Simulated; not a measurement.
input.yaml

```yaml
crystal:
  lattice:
    - [0.0, 2.8859759946, 2.8859759946]
    - [2.8859759946, 0.0, 2.8859759946]
    - [2.8859759946, 2.8859759946, 0.0]
  atoms:
    - { symbol: Ge, position: [0.5, 0.5, 0.5] }
    - { symbol: Ge, position: [0.75, 0.75, 0.75] }
hamiltonian:
  xc: pbe
  pseudopotentials:
    kind: paw
    paw:
      Ge: "pseudopotentials/Ge.paw"
basis:
  ecutwfc: 420
  fft_grid_basis: typed
kpoints:
  mp_grid: { grid: [5, 5, 5], shift: [0, 0, 0] }
magnetization:
  spin_polarized: false
scf:
  occupations: { method: fermi_dirac, width: 0.1 }
```

Output

```
Engine: dft, x86_64-unknown-linux-gnu
Pseudopotentials: kind: paw
Pseudopotential: Ge, paw, valence charge 14, recommended cutoff 420 eV (normal) 
Functional definition: PBE
  parameter kappa = 0.804
  parameter beta = 0.06672455060314922
  exchange = pbe_x(kappa = kappa, mu = beta*pi^2/3)
  correlation = pbe_c(beta = beta)
Crystal: 2 atoms, lattice volume = 48.074 Å³
Basis set: ecut = 420 eV, 941 PW (Γ)
Bands: 18, of which v1, the nominal top of the filled ones, is band 14 counted from 1 (13 counted from 0)
Symmetry: 48 space group operations
Space group: Fd-3m (ITA 227), of the structure as read, at distance tolerance 3.6e-5 Å
k-points: 10 of 125
Non-local potential: Ge, projectors of the file, l = 0: 2, l = 1: 2, l = 2: 3, l = 3: 1
PAW form: soft (Blöchl's): semilocal exchange-correlation on the pseudo side does not see the compensation charge
PAW one-centre angular grid: Ge, 590 points (default); XC on 64 Gauss nodes
Initial density: superposition of atomic densities (neutral atoms: chi_scale 0, normalization atom), corrected by the library's trained network
Initial wavefunctions: pseudopotential atomic-orbital guess
Functional: x = pbe(κ = 0.804, μ = 0.2195149727645171), c = pbe(β = 0.06672455060314922)
SCF iter   1: F=—  HF=-8589.876239 eV  |F-HF|=—  |Δ(HF+E_count)|=         —  Δρ=1.01e-3  dr2=4.37e-4  ethr=1.77e-3  ⟨swp⟩=5.5  Hψ=822  notcnv=0
SCF iter   2: F=—  HF=-8589.875888 eV  |F-HF|=—  |Δ(HF+E_count)|=   3.50e-4  Δρ=7.35e-4  dr2=1.35e-4  ethr=1.56e-6  ⟨swp⟩=2.0  Hψ=383  notcnv=0
SCF iter   3: F=—  HF=-8589.875863 eV  |F-HF|=—  |Δ(HF+E_count)|=   2.54e-5  Δρ=3.12e-4  dr2=2.60e-5  ethr=4.82e-7  ⟨swp⟩=2.0  Hψ=318  notcnv=0
SCF iter   4: F=—  HF=-8589.875904 eV  |F-HF|=—  |Δ(HF+E_count)|=   4.05e-5  Δρ=7.17e-5  dr2=1.82e-6  ethr=9.27e-8  ⟨swp⟩=2.0  Hψ=324  notcnv=0
iter 5 did not close the SCF: its close was put off for the readings that it lacked (scf_convergence_deferred on its scf_iter line)
SCF iter   5: F=-8589.875903 eV  HF=-8589.875903 eV  |F-HF|=8.32e-8  |Δ(HF+E_count)|=   2.88e-7  Δρ=1.46e-5  dr2=4.93e-8  ethr=6.49e-9  ⟨swp⟩=2.0  Hψ=321  notcnv=0
SCF iter   6: F=-8589.875903 eV  HF=-8589.875903 eV  |F-HF|=3.35e-10  |Δ(HF+E_count)|=   6.81e-9  Δρ=5.44e-7  dr2=2.94e-10  ethr=1.76e-10  ⟨swp⟩=1.0  Hψ=544  notcnv=0
SCF 1 converged in 6 iterations: F = -8589.875903 eV  dr2 = 2.94e-10
SCF converged after 6 iterations
Free energy (F): -8589.875903 eV
Harris-Foulkes:  -8589.875903 eV  (|F-HF|=3.35e-10)
Internal energy: -8589.866518 eV  (E = F + TS)
E sigma→0 (E₀):  -8589.871210 eV
Entropy (-TS):   -0.009386 eV (-4.693 meV/atom)
Fermi energy:    7.733637 eV
--- Per-component energies (eV) ---
  E_band       = -316.488312
  E_kinetic    = 221.832152
  E_local      = -5027.304719  (includes V_loc(G=0)·N_el)
  E_nonlocal   = 836.468633
  E_hartree    = 2203.088380
  E_xc         = -150.549532
  E_vxc        = -128.409703  (∫ρ·V_xc dr)
  E_paw        = -4039.401490  (= ΣΔE_a)
  E_vpaw       = -625.252842  (= ΣTr[D̂ρ^β])
  E_aug_tail   = 0.000570  (compensation charges beyond the density's cutoff)
  E_ewald      = -2634.000511
  E_smearing   = -0.009386  (= −TS)
  E_closure    = 0.000000  (closes the sum)
  Σ components = -8589.875903   (vs F -8589.875903, Δ=0.00e0)
```

Time and hardware: the run behind this (2 atoms in its input) took 0.23 s of wall time on 4 threads (processor not recorded). The program was a development build.
